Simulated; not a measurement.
A series in volume per atom on Y

Equation of state of a cubic crystal from periodic Kohn-Sham density functional theory without spin; pressure of the converged LAPW basis. The results are calculated, by a development build.

Cell of the first row (space group Fm-3m, No. 225):
```
CELL_PARAMETERS angstrom
0.00000 2.46290 2.46290
2.46290 0.00000 2.46290
2.46290 2.46290 0.00000
ATOMIC_POSITIONS crystal
Y 0.00000 0.00000 0.00000
```

Settings of every row: formula Y; structure type fcc; functional r2SCAN; spin treatment none; k mesh 12x12x12; occupation method fermi-dirac; occupation width 0.1 eV; datasets all-electron LAPW; dirac inner shells no; nucleus point.

Limits: a cubic model structure, not a phase known at ambient conditions.

```csv
row,volume per atom (Å³),pressure (GPa),energy above lowest point (meV/atom)
1,29.88,4.794,48.08
2,30.854,?,?
3,31.828,1.875,8.27
4,32.803,0.659,0.66
5,33.777,-0.423,0
```

Question: what pressure and energy above lowest point should row 2 give?

Worked fit of pressure. Take u = (V_r/V)^(2/3) − 1 with V_r = 32.316 Å³ an atom, which is twice the finite (Eulerian) strain; such expansions in the strain, on which the Birch-Murnaghan equation of state is built, carry the rest volume and the bulk modulus. The shown rows have u = 0.05364, 0.0102, -0.00992, -0.02905. Least squares give pressure = 1.2478 + 60.522 × u + 104.15 × u² GPa; a straight line predicts inner rows, each left out in turn, worse (root mean square 0.11 against 0.0027 GPa). The rows lie off it by 0.000, -0.001, 0.001, -0.001. The pressure vanishes at u = -0.0214, or V = 33.38 Å³ an atom, and there the bulk modulus at fixed shape and fractions is B = −V dP/dV = (2/3)(1 + u) dP/du = 36.6 GPa. The withheld row has u = 0.03135, so the fit gives 1.2478 + 60.522 × (0.03135) + 104.15 × (0.03135)² = 3.248 GPa.

The calculation gave 3.244 GPa. The fit lies 0.004 GPa (0.077 % of the column's range) above it; its largest miss of a shown row is 0.001 GPa.

Worked fit of energy above lowest point. Take u = (V_r/V)^(2/3) − 1 with V_r = 32.316 Å³ an atom, which is twice the finite (Eulerian) strain; such expansions in the strain, on which the Birch-Murnaghan equation of state is built, carry the rest volume and the bulk modulus. The shown rows have u = 0.05364, 0.0102, -0.00992, -0.02905. Least squares give energy above lowest point = 3.555 + 371.48 × u + 8551.4 × u² meV/atom; a straight line predicts inner rows, each left out in turn, worse (root mean square 8.9 against 0.1 meV/atom). The rows lie off it by -0.01, 0.04, -0.05, 0.02 (root mean square 0.034 meV/atom). Its lowest point lies at u = -0.0217, or V = 33.4 Å³ an atom, and the curvature there gives the bulk modulus at fixed shape and fractions, B = (4/9)(1 + u)² E″(u)/V = 34.9 GPa. The withheld row has u = 0.03135, so the fit gives 3.555 + 371.48 × (0.03135) + 8551.4 × (0.03135)² = 23.61 meV/atom.

The calculation gave 23.74 meV/atom. The fit lies 0.13 meV/atom (0.27 % of the column's range) below it; its largest miss of a shown row is 0.05 meV/atom.
